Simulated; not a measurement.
Level of theory: DFT PBE, scalar-relativistic, plane waves, PAW. All cells share a 420 eV cutoff and Γ-centred k meshes spaced at most about 0.3 Å⁻¹ (about 0.25 or finer for metals, 2π included). No spin polarisation.

These are static total energies at zero pressure.

**Question.** Which of these relaxed structures of Zr₂BN₃ is the lowest in energy?
1. Space group P-3m1 (No. 164), trigonal, a = 3.052 Å, c = 7.551 Å. Around Zr lie 6 N at 2.21–2.30 Å, 3 B at 3.01 Å and 9 Zr at 3.05–3.20 Å; B has 6 N at 2.00 Å; N on a site of symmetry 3m is surrounded by 3 B at 2.00 Å, 3 Zr at 2.30 Å and 3 N at 2.60 Å; N on a site of symmetry -3m is surrounded by 6 Zr at 2.21 Å.
2. Space group P-4m2 (No. 115), tetragonal, a = 3.065 Å, c = 6.764 Å. Zr is surrounded by 5 N at 2.21–2.32 Å, 2 B at 2.51 Å, 2 N at 2.51 Å and 4 Zr at 3.07 Å; B has 4 N at 2.17 Å and 4 Zr at 2.51 Å; N on a site of symmetry -4m2 has 4 B at 2.17 Å and 4 Zr at 2.51 Å; N on a site of symmetry 2mm is surrounded by 5 Zr at 2.21–2.32 Å.
3. Space group I4/mmm (No. 139), tetragonal, a = 3.997 Å, c = 11.378 Å. Zr is surrounded by 1 N at 2.03 Å and 4 N at 2.16 Å; around B lie 4 N at 2.83 Å (long contacts); N on a site of symmetry -4m2 has 4 Zr at 2.16 Å; around N on a site of symmetry 4/mmm lie 2 Zr at 2.03 Å and 4 B at 2.83 Å.
4. Space group P6/mmm (No. 191), hexagonal, a = 5.641 Å, c = 2.961 Å. Zr has 6 N at 2.20 Å, 2 Zr at 2.96 Å, 3 Zr at 3.26 Å and 3 B at 3.26 Å; around B lie 2 B at 2.96 Å, 12 N at 3.19 Å and 6 Zr at 3.26 Å; around N lie 4 Zr at 2.20 Å, 6 N at 2.82–2.96 Å and 4 B at 3.19 Å.

**Answer.** 2. The next of these, cell 1, lies 64 meV/atom higher. All come from invented guesses. Shaken at random and relaxed again, cell 2 falls into a cell with space group Amm2 (No. 38), 0.63 eV/atom lower and the lowest form computed, so it is a saddle point or a shallow minimum.

Cells without such a test can be saddle points. Some candidate types were left out of the draw beforehand, so a known form may be missing.
